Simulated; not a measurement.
Cu started on a Li site and a Li vacancy, 8.78 Å apart on the ideal sites in rocksalt LiCl, 63 atoms, charge −1

Theory: DFT, PBEsol, PAW, plane waves.

Command:

```sh
dft run in.yaml --threads 8 --pin off --max-ram 118750MiB --runs-dir r --events-out ev --progress --plain --backend cuda --devices 0,
```

The input less its lattice and atoms:

```yaml
crystal:
  symmetry: { detect: false }
kpoints:
  mp_grid: { grid: [1, 1, 1], shift: [0.25, 0.25, 0.25] }
hamiltonian:
  xc: pbesol
total_charge: -1
scf:
  occupations: { method: fermi_dirac, width: 0.01 }
relax:
  f_tol: 0.03
  max_steps: 80
  escape_saddle: false
  adjacent_minimum: "off"
output:
  forces: true
  eigenvalues: true
  populations: true
  charged_corrections: { epsilon: 11 }
```

Start:

```xyz
63
Lattice="10.1327 0.0000 0.0000 0.0000 10.1327 0.0000 0.0000 0.0000 10.1327" Properties=species:S:1:pos:R:3 pbc="T T T"
Cl    2.4869   10.1044    0.0133
Cl    2.5522    0.0402    5.0671
Cl    2.5758    5.0725   10.1086
Cl    2.4999    5.0080    5.0408
Cl    7.6037    0.0038   10.1261
Cl    7.5950    0.0199    5.0451
Cl    7.6060    5.0534    0.0060
Cl    7.6009    5.0805    5.0856
Cl   10.0931    2.5338   10.1167
Cl    0.0230    2.5473    5.0824
Cl    0.0441    7.5980   10.1317
Cl   10.1306    7.6095    5.0745
Cl    5.0733    2.5387   10.1212
Cl    5.0522    2.4944    5.0865
Cl    5.0665    7.5986    0.0103
Cl    5.1074    7.6295    5.0753
Cl    0.0114    0.0084    2.5395
Cl    0.0147    0.0062    7.6012
Cl    0.0020    5.0664    2.5433
Cl    0.0189    5.0562    7.6180
Cl    5.0692    0.0190    2.5644
Cl    5.0950   10.1232    7.5965
Cl    5.0702    5.0759    2.5373
Cl    5.0702    5.0836    7.5808
Cl    2.5433    2.5463    2.5657
Cl    2.5285    2.4967    7.5700
Cl    2.5667    7.5883    2.4924
Cl    2.5472    7.6060    7.6099
Cl    7.5957    2.5383    2.5167
Cl    7.6354    2.5411    7.5768
Cl    7.6143    7.6075    2.5874
Cl    7.6173    7.6329    7.5995
Li    0.0306    0.0231    5.0595
Li   10.1157    5.0971    0.0113
Li   10.1317    5.1115    5.0499
Li    5.0861    0.0140   10.1101
Li    5.0964    0.0135    5.1034
Li    5.0909    5.0769   10.1216
Li    2.5256    2.5035   10.1047
Li    2.5267    2.5341    5.0965
Li    2.4787    7.6016   10.0963
Li    2.5070    7.6172    5.0598
Li    7.5891    2.4922    0.0220
Li    7.5953    2.5446    5.0629
Li    7.5947    7.5922    0.0047
Li    7.6019    7.5967    5.0873
Li    2.5159   10.1120    2.5493
Li    2.5192    0.0249    7.6165
Li    2.5327    5.0356    2.5063
Li    2.5216    5.0361    7.6328
Li    7.5943   10.1296    2.5796
Li    7.5925    0.0349    7.6060
Li    7.5724    5.0952    2.5375
Li    7.5764    5.0779    7.6121
Li    0.0186    2.5597    2.5305
Li   10.1228    2.5397    7.6280
Li   10.1326    7.6012    2.5192
Li   10.1190    7.5759    7.6018
Li    5.0680    2.5494    2.5589
Li    5.0432    2.5131    7.6219
Li    5.0669    7.6326    2.5273
Li    5.0660    7.6076    7.6232
Cu    5.0598    5.0663    5.0790
```

Steps:

```json
{"step": "start", "energy less the first (eV)": "0.000", "largest force component (eV/Å)": "0.526"}
{"step": "1", "energy less the first (eV)": "-0.341", "largest force component (eV/Å)": "0.124"}
{"step": "2", "energy less the first (eV)": "-0.388", "largest force component (eV/Å)": "0.022"}
{"step": "3", "energy less the first (eV)": "-0.388", "largest force component (eV/Å)": "0.022"}
```

A structure on the way, about -0.34 eV from the start:

```xyz
63
Lattice="10.1327 0.0000 0.0000 0.0000 10.1327 0.0000 0.0000 0.0000 10.1327" Properties=species:S:1:pos:R:3 pbc="T T T"
Cl    2.6777    0.0018   10.1317
Cl    2.5571    0.0041    5.0593
Cl    2.5636    5.0563   10.1270
Cl    2.5454    5.0532    5.0679
Cl    7.4912    0.0051    0.0157
Cl    7.5856    0.0147    5.0616
Cl    7.5700    5.0887   10.1301
Cl    7.6009    5.0699    5.0748
Cl    0.0056    2.6597   10.1314
Cl   10.1326    2.5549    5.0674
Cl    0.0062    7.4818    0.0060
Cl    0.0128    7.5780    5.0732
Cl    5.0756    2.5496   10.1162
Cl    5.0688    2.5337    5.0795
Cl    5.0874    7.5811    0.0016
Cl    5.0781    7.6101    5.0708
Cl    0.0080    0.0021    2.6566
Cl   10.1310    0.0037    7.4761
Cl    0.0013    5.0678    2.5429
Cl    0.0130    5.0759    7.5846
Cl    5.0720    0.0040    2.5513
Cl    5.0800    0.0017    7.5863
Cl    5.0775    5.0629    2.5642
Cl    5.0733    5.0766    7.5742
Cl    2.5541    2.5587    2.5417
Cl    2.5510    2.5356    7.5848
Cl    2.5577    7.5763    2.5576
Cl    2.5612    7.5904    7.5872
Cl    7.5794    2.5595    2.5588
Cl    7.5876    2.5466    7.5835
Cl    7.5913    7.5871    2.5529
Cl    7.5998    7.5865    7.5804
Li    0.0219    0.0184    5.0667
Li   10.1043    5.0769   10.1291
Li    0.0168    5.0864    5.0473
Li    5.0852    0.0066   10.1166
Li    5.0875    0.0170    5.0831
Li    5.0687    5.0750    0.0005
Li    2.5032    2.4777   10.1185
Li    2.5196    2.5351    5.0822
Li    2.4580    7.6353   10.1164
Li    2.5142    7.6160    5.0747
Li    7.6405    2.4808    0.0363
Li    7.6038    2.5330    5.0796
Li    7.6256    7.6452   10.1208
Li    7.5975    7.5993    5.0666
Li    2.4932   10.1187    2.5073
Li    2.4758    0.0238    7.6364
Li    2.5328    5.0440    2.5245
Li    2.5169    5.0570    7.6392
Li    7.6270    0.0008    2.5521
Li    7.6234    0.0172    7.6491
Li    7.5844    5.0857    2.5292
Li    7.5889    5.0617    7.6056
Li    0.0150    2.5185    2.5011
Li   10.1093    2.5119    7.6493
Li   10.1251    7.6361    2.4919
Li   10.1232    7.6244    7.6335
Li    5.0650    2.5302    2.5490
Li    5.0517    2.5174    7.6151
Li    5.0555    7.6251    2.5234
Li    5.0644    7.6122    7.6160
Cu    5.0750    5.0748    5.0849
```

End:

```xyz
63
Lattice="10.1327 0.0000 0.0000 0.0000 10.1327 0.0000 0.0000 0.0000 10.1327" Properties=species:S:1:pos:R:3 pbc="T T T"
Cl    2.6259    0.0016    0.0036
Cl    2.5613    0.0039    5.0690
Cl    2.5627    5.0706    0.0029
Cl    2.5565    5.0679    5.0696
Cl    7.5133    0.0035    0.0059
Cl    7.5751    0.0053    5.0683
Cl    7.5722    5.0710    0.0026
Cl    7.5793    5.0701    5.0720
Cl   10.1327    2.6264    0.0024
Cl    0.0008    2.5640    5.0706
Cl    0.0008    7.5117    0.0025
Cl    0.0012    7.5763    5.0680
Cl    5.0697    2.5657    0.0030
Cl    5.0667    2.5585    5.0718
Cl    5.0672    7.5742    0.0041
Cl    5.0687    7.5813    5.0704
Cl    0.0024    0.0042    2.6242
Cl    0.0005    0.0035    7.5145
Cl    0.0008    5.0685    2.5631
Cl    0.0022    5.0711    7.5759
Cl    5.0678    0.0050    2.5646
Cl    5.0700    0.0032    7.5779
Cl    5.0677    5.0685    2.5643
Cl    5.0679    5.0710    7.5771
Cl    2.5434    2.5459    2.5430
Cl    2.5423    2.5430    7.5949
Cl    2.5431    7.5922    2.5449
Cl    2.5442    7.5956    7.5926
Cl    7.5922    2.5470    2.5460
Cl    7.5927    2.5455    7.5952
Cl    7.5927    7.5938    2.5452
Cl    7.5941    7.5958    7.5935
Li    0.0044    0.0051    5.0696
Li   10.1311    5.0679    0.0036
Li    0.0030    5.0714    5.0662
Li    5.0711    0.0041    0.0027
Li    5.0687    0.0045    5.0725
Li    5.0678    5.0701    0.0044
Li    2.4728    2.4723    0.0022
Li    2.5229    2.5241    5.0694
Li    2.4712    7.6618    0.0012
Li    2.5223    7.6133    5.0683
Li    7.6595    2.4750    0.0061
Li    7.6111    2.5270    5.0714
Li    7.6583    7.6638    0.0032
Li    7.6111    7.6152    5.0702
Li    2.4756    0.0007    2.4788
Li    2.4736    0.0023    7.6623
Li    2.5242    5.0660    2.5226
Li    2.5221    5.0681    7.6137
Li    7.6594    0.0035    2.4854
Li    7.6600    0.0064    7.6644
Li    7.6105    5.0720    2.5277
Li    7.6134    5.0713    7.6141
Li    0.0025    2.4790    2.4773
Li    0.0011    2.4794    7.6611
Li    0.0019    7.6636    2.4761
Li    0.0022    7.6615    7.6611
Li    5.0680    2.5254    2.5284
Li    5.0667    2.5262    7.6171
Li    5.0673    7.6162    2.5245
Li    5.0696    7.6143    7.6149
Cu    5.0675    5.0709    5.0724
```

The run converged.

Time: 5.1 s of wall time on one NVIDIA GB300 with 8 processor threads, on a host shared with other runs; peak host memory 1.9 GiB.

Problem. How much energy did the relaxation gain, and which atom moved most?

Solution. 0.39 eV in 3 steps, from a start with small random displacements; atom 1 (Cl) moved 0.14 Å, the median atom 0.04 Å (drift of the whole cell removed).

The one k point has no symmetry partners, which can distort the end along one axis.
